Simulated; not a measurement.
**Relaxation of LaGe2**

The start is LaGe2, a borrowed structure type, volume estimated. Where does it settle when we relax cell and atoms, and what is it like there?

Program: an electronic-structure code. Level of theory: DFT, r2SCAN, no spin polarisation, plane waves, PAW. These are calculated values, not measurements.

### 1 The cell

The structure is hexagonal, space group P6/mmm (No. 191). The conventional cell has a = 4.292 Å, b = 4.292 Å, c = 4.387 Å, α = 90.00°, β = 90.00°, γ = 120.00°. Ge (site symmetry -6m2) has 3 Ge at 2.48 Å as nearest neighbours. La (site symmetry 6/mmm) has 12 Ge at 3.31 Å as nearest neighbours.

The coordinates stand in the input below.

The first density is read from a saved solution for the starting cell.

### 2 The walk to rest

input.yaml reads:

```yaml
crystal:
  lattice:
    - [4.291706, 0.0, 0.0]
    - [-2.145853, 3.716726, 0.0]
    - [0.0, 0.0, 4.387077]
  atoms:
    - { symbol: Ge, position: [0.3333, 0.6667, 0.5] }
    - { symbol: Ge, position: [0.6666, 0.3333, 0.5] }
    - { symbol: La, position: [0.0, 0.0, 0.0] }
  symmetry: { tolerance: 0.0003 }
kpoints:
  mp_grid: { grid: [9, 9, 8], shift: [0, 0, 0] }
magnetization:
  spin_polarized: false
scf:
  occupations: { method: fermi_dirac }
  lower_state_search: "off"
hamiltonian:
  pseudopotentials: { kind: paw }
  xc: r2scan
basis:
  ecutwfc: 500
  fft_grid_basis: typed
relax:
  max_steps: 60
  cell: { p_target: 0.0 }
  f_tol: 0.03
output:
  forces: true
  stress: true
  eigenvalues: true
  bader: true
  populations: true
  elf: true
  write_potential: true
  volumetric_format: npy
  dos:
    e_range: [-12, 8]
    de: 0.05
    projected: { site_lists: { Ge: [Ge], La: [La] } }
  write_density: true
checkpoint:
  read: saved_state
```

On the command line:

```sh
$ dft run input.yaml --threads 2 --pin off --max-ram 2560MiB --backend cpu --events-out ev --progress --plain --runs-dir out
```

The program printed, cut to the lines that bear on the results:

```text
Warning: the atoms were moved onto the symmetric positions of the space group found under crystal.symmetry.tolerance 3.0e-4 (fractional; no operation is sought that the atoms, as they stand in a round, miss by more than twice it, and no atom is moved by as much as it), and the run uses [...]
Warning: RAYON_NUM_THREADS=2 ignored (pool sized by the plan → 2); use --threads N
La: projections on atomic orbitals take those of the free atom [Kr 4d10] 4f0 5s2 5p6 5d1 6s2, of charge +0.00 (hamiltonian.pseudopotentials.projection_atoms); the dataset's partial waves leave at most 1.9e-5 of an orbital's norm unspanned inside its sphere
[...]
Pseudopotentials: kind: paw
Pseudopotential: Ge, paw, valence charge 14, recommended cutoff 500 eV (meta_gga), Ge.paw
Pseudopotential: La, paw, valence charge 11, recommended cutoff 500 eV (meta_gga), La.paw
Functional definition: r2SCAN
[...]
Crystal: 3 atoms, lattice volume = 69.979 Å³
Basis set: ecut = 500 eV, 1773 PW (Γ), exchange–correlation on 128×128×128 points (64 copies of the dense FFT grid, shifted against one another)
Bands: 24, of which v1, the nominal top of the filled ones, is band 20 counted from 1 (19 counted from 0)
Symmetry: 24 space group operations
Space group: P6/mmm (ITA 191), of the structure as read, at distance tolerance 1.2e-3 Å
k-points: 60 of 648
[...]
SCF iter   1: F=-14872.576929 eV  HF=-14872.583302 eV  |F-HF|=6.37e-3  |Δ(HF+E_count)|=         —  Δρ=2.17e-3  dr2=9.19e-3  dr2_τ=2.21e-4  ethr=2.34e-5  ⟨swp⟩=2.0  Hψ=9021  notcnv=0
[...]
relax step   1: F+E_penalty+E_count = -14872.58105339 eV  Δ(F+E_penalty+E_count) = +0.000e0 eV  max|allowed force component| = 1.049e-16 eV/Å  Δτ_max = 0.0000 Å  P = +2.951 GPa  Ω = 69.979 Å³  (7 SCF iters, dr2 threshold 1.00e-7 eV, accepted)
[...]
relax step   2: F+E_penalty+E_count = -14872.62758545 eV  Δ(F+E_penalty+E_count) = -4.653e-2 eV  max|allowed force component| = 5.089e-17 eV/Å  Δτ_max = 0.0000 Å  P = +0.294 GPa  Ω = 72.417 Å³  energy of the carried Pulay correction = -7.090e-4 eV  (7 SCF iters, dr2 threshold 3.00e-7 eV, accepted)
[...]
```

### 3 The log goes on

Output, continued, cut to the lines that bear on the results:

```text
SCF iter   1: F=-14872.630637 eV  HF=-14872.629018 eV  |F-HF|=1.62e-3  |Δ(HF+E_count)|=         —  Δρ=8.53e-4  dr2=8.44e-4  dr2_τ=6.31e-4  ethr=2.12e-6  ⟨swp⟩=2.1  Hψ=10639  notcnv=0
[...]
relax step   3: F+E_penalty+E_count = -14872.63096663 eV  Δ(F+E_penalty+E_count) = -3.381e-3 eV  max|allowed force component| = 5.119e-16 eV/Å  Δτ_max = 0.0000 Å  P = +0.137 GPa  Ω = 72.487 Å³  energy of the carried Pulay correction = -7.265e-4 eV  (7 SCF iters, dr2 threshold 3.00e-7 eV, accepted)
[...]
relax step   4: F+E_penalty+E_count = -14872.63098560 eV  Δ(F+E_penalty+E_count) = -1.896e-5 eV  max|allowed force component| = 4.749e-16 eV/Å  Δτ_max = 0.0000 Å  P = -0.006 GPa  Ω = 72.644 Å³  energy of the carried Pulay correction = -7.715e-4 eV  (4 SCF iters, dr2 threshold 4.84e-8 eV, accepted)
[...]
--- Relaxed structure (4 steps of the walk, 4 accepted, 1 SCFs on fresh bases) ---
  F+E_penalty+E_count = -14872.63185215 eV   max|allowed force component| = 5.674e-16 eV/Å   (the final SCF, on the basis selected at the relaxed cell)
  cell:  # Å, volume = 72.6437 Å³
    - [4.413934157930478, 0.0, 0.0]
    - [-2.206967078965239, 3.8225791113996688, 0.0]
    - [0.0, 0.0, 4.305419504556013]
  atoms:
    - { symbol: Ge, position: [0.3333333333333332, 0.6666666666666664, 0.5] }
    - { symbol: Ge, position: [0.6666666666666666, 0.3333333333333332, 0.5] }
    - { symbol: La, position: [-1.6960987735820113e-17, 1.4393864647734648e-34, 0.0] }
--- Löwdin populations: 3 sites ---
  site symbol       q [e]
     0     Ge     14.1799
     1     Ge     14.1799
     2     La     10.5690
  spilling = 0.001825 (of n_electrons = 39.000000)
--- Bader charges: 3 sites ---
  site symbol  charge [e]  shift [e]
     0     Ge     -0.7424     0.0000
     1     Ge     -0.7424     0.0000
     2     La      1.4847     0.0000
  estimated error of the sums over rays = 3.2e-4 e
```

Wall time 42 s (2 threads of AMD EPYC 7R43 (Zen 3), shared host); peak memory 0.7 GiB.

Step by step:

| step | energy from step 1 (eV/cell) | largest force component (eV/Å) | pressure (GPa) | volume (Å³) |
| --- | --- | --- | --- | --- |
| 1 | 0.0000 | 0.0000 | 2.95 | 69.98 |
| 2 | -0.0465 | 0.0000 | 0.29 | 72.42 |
| 3 | -0.0499 | 0.0000 | 0.14 | 72.49 |
| 4 | -0.0499 | 0.0000 | -0.01 | 72.64 |
| 5 | -0.0508 | 0.0000 | 0.00 | 72.64 |

Step 1 is the start. Step 5 repeats the geometry before on a plane-wave basis chosen anew for that cell, so the energy can jump there without any move; the table keeps such jumps.

| input's cell | before | after | change |
| --- | --- | --- | --- |
| a (Å) | 4.292 | 4.414 | +2.8 % |
| b (Å) | 4.292 | 4.414 | +2.8 % |
| c (Å) | 4.387 | 4.305 | -1.9 % |
| volume (Å³/atom) | 23.33 | 24.21 | +3.8 % |

### 4 States by energy

Counts of states in windows (eV from the Fermi level; tetrahedra), total and projected:

| from | to | total | Ge s | Ge p | La d |
| --- | --- | --- | --- | --- | --- |
| -8.0 | -7.0 | 0.53 | 0.29 | 0.18 | 0.05 |
| -7.0 | -6.0 | 0.31 | 0.17 | 0.11 | 0.03 |
| -6.0 | -5.0 | 0.21 | 0.10 | 0.08 | 0.02 |
| -5.0 | -4.0 | 0.98 | 0.07 | 0.73 | 0.10 |
| -4.0 | -3.0 | 1.42 | 0.04 | 1.11 | 0.18 |
| -3.0 | -2.0 | 1.66 | 0.01 | 1.16 | 0.36 |
| -2.0 | -1.0 | 1.78 | 0.14 | 0.86 | 0.70 |
| -1.0 | 0.0 | 1.16 | 0.18 | 0.45 | 0.39 |

The bands computed are complete only to about 1.2 eV above the Fermi level.

### 5 Atomic charges

By element, from the tables in the log (a charge is positive for electrons lost): Löwdin charges also hold the electrons that the projection spills.

| element | atoms | Bader charge (e) | Bader volume (Å³) | Löwdin charge (e) |
| --- | --- | --- | --- | --- |
| Ge | 2 | -0.74 | 24.5 | -0.18 |
| La | 1 | +1.48 | 23.6 | +0.43 |

### 6 Fields in real space

Maps in the plane spanned by a and b at height 0.500 along c (axes of the input's cell), one cell: a runs left to right (13 points from zero), b bottom to top (13 points), 120° apart. Inside the augmentation spheres the fields are the smooth ones.

Valence density. Values in e/Å³, 13 rows by 13 columns:
```
 0.07  0.08  0.11  0.17  0.28  0.41  0.48  0.41  0.28  0.17  0.11  0.08  0.07
 0.09  0.11  0.17  0.31  0.60  1.15  1.15  0.60  0.31  0.17  0.11  0.09  0.08
 0.12  0.17  0.31  0.78  3.90 10.60  3.91  0.78  0.31  0.17  0.12  0.11  0.11
 0.19  0.28  0.60  3.90 36.20 36.20  3.90  0.60  0.28  0.19  0.17  0.17  0.17
 0.29  0.41  1.15 10.60 36.20 10.60  1.15  0.41  0.29  0.28  0.31  0.31  0.28
 0.37  0.48  1.15  3.91  3.90  1.15  0.48  0.37  0.41  0.60  0.78  0.60  0.41
 0.37  0.41  0.60  0.78  0.60  0.41  0.37  0.48  1.15  3.90  3.91  1.15  0.48
 0.29  0.28  0.31  0.31  0.28  0.29  0.41  1.15 10.60 36.20 10.60  1.15  0.41
 0.19  0.17  0.17  0.17  0.19  0.28  0.60  3.90 36.20 36.20  3.90  0.60  0.28
 0.12  0.11  0.11  0.12  0.17  0.31  0.78  3.91 10.60  3.90  0.78  0.31  0.17
 0.09  0.08  0.09  0.11  0.17  0.31  0.60  1.15  1.15  0.60  0.31  0.17  0.11
 0.07  0.07  0.08  0.11  0.17  0.28  0.41  0.48  0.41  0.28  0.17  0.11  0.08
 0.07  0.07  0.09  0.12  0.19  0.29  0.37  0.37  0.29  0.19  0.12  0.09  0.07
```

ELF. Ten even steps from '0' (0.01) to '9' (0.54):
```
3458887888543
4587655678544
6876202678655
8862002688888
9850005898778
9752257986668
9866689752257
9877898500058
8888886200268
6556876202678
4445876556785
3345888788854
2346899998643
```

Atoms within 0.2 Å of the plane, in fractions of a and b: Ge at (0.33, 0.67), Ge at (0.67, 0.33).

Along short contacts, where the density is least:

| contact | length (Å) | minimum at (fraction) | density (e/Å³) | ELF |
| --- | --- | --- | --- | --- |
| Ge1–Ge2 | 2.548 | 0.50 | 0.377 | 0.54 |

```
fraction  Ge1–Ge2
     0.2     4.19
     0.3    0.884
     0.4     0.45
     0.5    0.377
     0.6     0.45
     0.7    0.884
     0.8     4.19
```

(Smooth valence density in e/Å³ at fractions of each contact.)

### 7 Summary of results

| quantity | value |
| --- | --- |
| moves | 3 |
| energy gained | 16.6 meV/atom |
| largest move | 0.00 Å |
| space group (0.01 Å), before / after | P6/mmm / P6/mmm |
| cell | a = 4.414 Å, b = 4.414 Å, c = 4.305 Å, α = 90.00°, β = 90.00°, γ = 120.00° |
| volume | 24.21 Å³/atom (+3.8 %) |
| pressure at the end | 0.00 GPa |
| formation energy (elements from separate runs) | -0.70 eV/atom |
| character | metal |
| density of states, mean within 0.25 eV of the Fermi level | 2.1 per eV per cell |
| Bader charges | Ge -0.74, La +1.48 e |

The volume grew by 3.8 %, and the atoms end where they began within the cell; the energy fell by 16.6 meV per atom. The run held to 24 symmetry operations, so a lower structure without them is not ruled out. It is a metal; within 0.25 eV of the Fermi level the density of states averages 2.1 per eV per cell, mostly Ge p (38 %), La d (34 %) and Ge s (12 %). By Bader's partition La gives up most (+1.48 e) and Ge takes most (-0.74 e). Set against separate runs on the elements (Ge diamond, La dhcp), it forms at -0.70 eV per atom, so it holds against falling apart into elements.
